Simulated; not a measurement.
# Sr3Ti2O7 under strain: Field gradients at the nuclei

The cell is a structure deposited in the COD, relaxed with PBE at fixed cell and then changed (z stretched by 3 %, ions relaxed).

```
Sr Ti O
1.0
    -1.94950    1.94950   10.50600
     1.94950   -1.94950   10.50600
     1.94950    1.94950  -10.50600
Sr Ti O
3 2 7
Direct
  0.50000 0.50000 0.00000
  0.31543 0.31543 0.00000
  0.68457 0.68457 0.00000
  0.09729 0.09729 0.00000
  0.90271 0.90271 0.00000
  0.00000 0.00000 0.00000
  0.19249 0.19249 0.00000
  0.80751 0.80751 0.00000
  0.59611 0.09611 0.50000
  0.09611 0.59611 0.50000
  0.40389 0.90389 0.50000
  0.90389 0.40389 0.50000
```

Atom numbers follow the list; atoms alike are taken as one site, whose name carries the number of the first.

Level of theory: DFT, PBE, plane waves and PAW, scalar-relativistic, 420 eV cutoff, Γ-centred 11×11×11 k-points, Fermi–Dirac smearing 0.02 eV.

Conventions: |V_zz| ≥ |V_yy| ≥ |V_xx|, η = (V_xx − V_yy)/V_zz, C_Q = eQV_zz/h. ν_Q = 3|C_Q|/[2I(2I − 1)].

⁸⁷Sr: I = 9/2, Q = 305.0 mb; ⁴⁷Ti: I = 5/2, Q = 302.0 mb; 17O: I = 5/2, Q = -25.58 mb. Nuclear quadrupole moments: year-2017 set (Pyykkö).

Q: Which values are expected at the nuclei?

A: 

```csv
site,atoms (order as listed),first shell,C_Q (MHz),η,ν_Q (MHz)
Sr1,1,12 O at 2.76–2.81 Å,12.2,0.00,0.507
Sr2,"2, 3",9 O at 2.58–2.76 Å,-17.5,0.00,0.728
Ti,"4, 5",6 O at 1.95–2.04 Å,15.2,0.00,2.29
O6,6,"2 Ti at 2.04 Å, angle 180°; also 4 Sr at 2.76 Å",-1.41,0.00,0.211
O7,"7, 8",1 Ti at 2.00 Å; also 5 Sr at 2.58–2.76 Å,-0.182,0.00,0.027
O9,"9, 10, 11, 12","2 Ti at 1.95 Å, angle 179°; also 4 Sr at 2.69–2.81 Å",-0.663,0.19,0.100
```

An axis of threefold or higher order runs through Sr1, Sr2, Ti, O6 and O7, so V_zz lies along it and η is zero. At O9 V_zz points along the line of its two bonds (within 1°).

Without spin–orbit coupling (the program notes it for Sr) the gradients can shift by some per cent, and by up to a factor of two, as the program warns.

The relaxation (5 steps) took 92 s of wall time (6 min of CPU time) and 1.3 GiB at its peak, on 4 threads of Arm Neoverse V1 (aarch64; 8 cores open to the job, memory cap 8.0 GiB, no GPU), a shared host with a load of 0.7 a core.
